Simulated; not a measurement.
Computed with DFT PBE, scalar-relativistic, plane waves, PAW. All cells share a 420 eV cutoff and Γ-centred k meshes spaced about 0.3 Å⁻¹ or finer (0.25 for metals, 2π included). No spin polarisation.

These are static total energies at zero pressure.

Two relaxed structures of Cu3Mo2:

A.

```cif
data_structure
_symmetry_space_group_name_H-M 'P-3m1'
_symmetry_Int_Tables_number 164
_cell_length_a 2.7017
_cell_length_b 2.7017
_cell_length_c 21.9846
_cell_angle_alpha 90.000
_cell_angle_beta 90.000
_cell_angle_gamma 120.000
_cell_volume 138.97
loop_
_atom_site_label
_atom_site_type_symbol
_atom_site_symmetry_multiplicity
_atom_site_Wyckoff_symbol
_atom_site_fract_x
_atom_site_fract_y
_atom_site_fract_z
_atom_site_occupancy
Cu1 Cu 2 c 0.00000 0.00000 0.86286 1
Cu2 Cu 2 d 0.33333 0.66667 0.77075 1
Cu3 Cu 2 d 0.33333 0.66667 0.04558 1
Mo1 Mo 2 d 0.33333 0.66667 0.33144 1
Mo2 Mo 2 d 0.66667 0.33333 0.44379 1
```

B.

```cif
data_structure
_symmetry_space_group_name_H-M 'I4/mmm'
_symmetry_Int_Tables_number 139
_cell_length_a 3.1698
_cell_length_b 3.1698
_cell_length_c 13.8691
_cell_angle_alpha 90.000
_cell_angle_beta 90.000
_cell_angle_gamma 90.000
_cell_volume 139.36
loop_
_atom_site_label
_atom_site_type_symbol
_atom_site_symmetry_multiplicity
_atom_site_Wyckoff_symbol
_atom_site_fract_x
_atom_site_fract_y
_atom_site_fract_z
_atom_site_occupancy
Cu1 Cu 4 e 0.50000 0.50000 0.08952 1
Cu2 Cu 2 a 0.00000 0.00000 0.00000 1
Mo1 Mo 4 e 0.00000 0.00000 0.20275 1
```

Problem. Which would you expect to be lower, and how large is the difference?

Solution. A is lower, by 12 meV/atom. A has space group P-3m1 (No. 164), 13.9 Å³/atom and no gap on its mesh; B has space group I4/mmm (No. 139), 13.9 Å³/atom and no gap. Counting all near atoms (those within 1.25 times the shortest distance at each site; a plus sign parts nearer from farther groups; a slash parts the counts of unlike sites), A has Cu 12, Mo 12 and B has Cu 10/10+4, Mo 10+4. Even the lower one lies +0.22 eV/atom against the reference forms of the elements (uncorrected), so neither is stable at this level. In A, around Cu on its first site lie 12 Cu at 2.55–2.70 Å; Cu on its second site is surrounded by 9 Cu at 2.56–2.70 Å and 3 Mo at 2.73 Å; around Mo on its first site lie 6 Mo at 2.70 Å, 3 Cu at 2.73 Å and 3 Mo at 2.92 Å; 2 more sites not described. In B, Cu on a site of symmetry 4mm has 5 Cu at 2.48–2.56 Å, 5 Mo at 2.74–2.88 Å and 4 Cu at 3.17 Å; Cu on a site of symmetry 4/mmm is surrounded by 8 Cu at 2.56 Å, 2 Mo at 2.81 Å and 4 Cu at 3.17 Å; Mo has 4 Mo at 2.60 Å, 6 Cu at 2.74–2.88 Å and 4 Mo at 3.17 Å. Both come from trial cells of a structure search, whose lowest cell (Cmme, 13.8 Å³/atom) lies 118 meV/atom below the lower of the two.

The k mesh leaves some 4 meV/atom of noise in the energy of each metallic cell. Trial moments fell under 0.15 μB along the way in P-3m1 and I4/mmm; another start might hold them. Cells relaxed within their symmetry can be saddle points. Some candidate types were left out of the draw beforehand, so a known form may be missing.

Wall times with 5 to 10 atoms in the input, where recorded: PBE single point (2 runs), 24 to 42 s each; PBE cell relaxation (3 runs), 2.6 to 8.6 min each. They ran on one thread of Intel Xeon Platinum 8259CL (Skylake/Cascade Lake). Launch command: `dft run input.yaml --threads 1 --pin off --max-ram 2560MiB --backend cpu --events-out ev --progress --plain --runs-dir out`. Each time covers all that its run computed. The hosts were shared, so the times are rough. The program was a development build.
